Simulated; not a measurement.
Trial structures of Ti2GeN4

Ti2GeN4 was placed in 8 structures, borrowed from other compounds or built from prototypes, and relaxed with PBEsol and then r2SCAN+rVV10, symmetry kept. Energies are static, from a final single point; gaps are the least over its mesh and special points. All cells are spin-unpolarised, without nuclear motion, and some may be hypothetical.

```
                  start  ends in  volume (Å³/atom)  energy, r2SCAN+rVV10 (meV/atom)  gap, r2SCAN+rVV10 (eV)    shaken (PBEsol)
  Li2WS4 type (No. 121)    I-42m             11.54                              412                    0.30      falls 261 meV
   K2PdF4 type (No. 12)     C2/m             10.65                              189                   metal      falls 144 meV
Bi2PbSe4 type (No. 166)     R-3m             10.87                               95                    2.24  returns (7 atoms)
   Zr2FeS4 type (No. 8)     C2/m             10.28                                0                    1.27  returns (7 atoms)
 Cu2HgI4 type (No. 121)    I-42m             13.15                               72                    1.91  returns (7 atoms)
  Al2ZnS4 type (No. 82)      I-4             13.08                               81                    1.91  returns (7 atoms)
 K2PdCl4 type (No. 123)   P4/mmm             10.23                              890                   metal      falls 808 meV
  K2MgH4 type (No. 139)   I4/mmm             10.22                              572                   metal      falls 565 meV
```
Energies count from the lowest cell; the last column tells what a randomly displaced small cell does when relaxed without symmetry, which tests only the distortions that fit it.

Of the symmetric cells the lowest is the one started from Zr2FeS4 type (No. 8), which ends in C2/m (No. 12), 72 meV an atom below the next (Cu2HgI4 type (No. 121)). With PBEsol some shaken cells land within 15 meV an atom of the lowest symmetric one. Other structures, not tried here, could lie lower.

The cells shaken are PBEsol's, whose volumes can differ from those tabled by ten per cent. The falls are PBEsol's, in meV an atom on the shaken cell's own mesh; a cell that falls isn't a minimum, and its place in the table may change once it distorts.

The cells in order of energy (the first three):
- Zr2FeS4 type (No. 8): C2/m, 10.28 Å³ an atom. Around Ti lie 6 N at 1.92–2.26 Å and 4 Ti at 2.93–2.95 Å; around Ge lie 6 N at 1.93–2.05 Å; around N lie 2 Ge at 2.05 Å and 3 Ti at 2.08–2.26 Å; around N lie 3 Ti at 1.92–2.04 Å and 1 Ge at 1.93 Å.
- Cu2HgI4 type (No. 121): I-42m, 13.15 Å³ an atom. Ti has 4 N at 1.93 Å; Ge has 4 N at 1.85 Å; N has 1 Ge at 1.85 Å and 2 Ti at 1.93 Å.
- Al2ZnS4 type (No. 82): I-4, 13.08 Å³ an atom. Ti is surrounded by 4 N at 1.92 Å; Ti is surrounded by 4 N at 1.91 Å; Ge is surrounded by 4 N at 1.87 Å; N is surrounded by 1 Ge at 1.87 Å and 2 Ti at 1.91–1.92 Å.

The lowest symmetric cell:
```
Ti Ge N
1.0
     4.87654   -1.47444    0.38833
     4.87654    1.47444    0.38833
    -1.83075    0.00000    4.86035
Ti Ge N
2 1 4
Direct
  0.47321 0.47321 0.45107
  0.03992 0.03992 0.01428
  0.25656 0.25656 0.73263
  0.64076 0.64076 0.85052
  0.10727 0.10727 0.39826
  0.40589 0.40589 0.06696
  0.87237 0.87237 0.61463
```

Spin-orbit coupling is left out.

Wall time of the runs with 7 atoms in the input: r2SCAN+rVV10 single point (8 runs), 11 to 45 s each; r2SCAN+rVV10 relaxation (8 runs), 24 to 81 s each; PBEsol relaxation (16 runs), 16 s to 6.9 min each. They ran on 4 threads of various AMD EPYC and Arm Neoverse processors. Launch command: `dft run input.yaml --threads 4 --pin off --max-ram 4608MiB --backend cpu --events-out ev --progress --plain --runs-dir out`. This isn't a like-for-like benchmark. The hosts were shared with other jobs. The program was a development build.
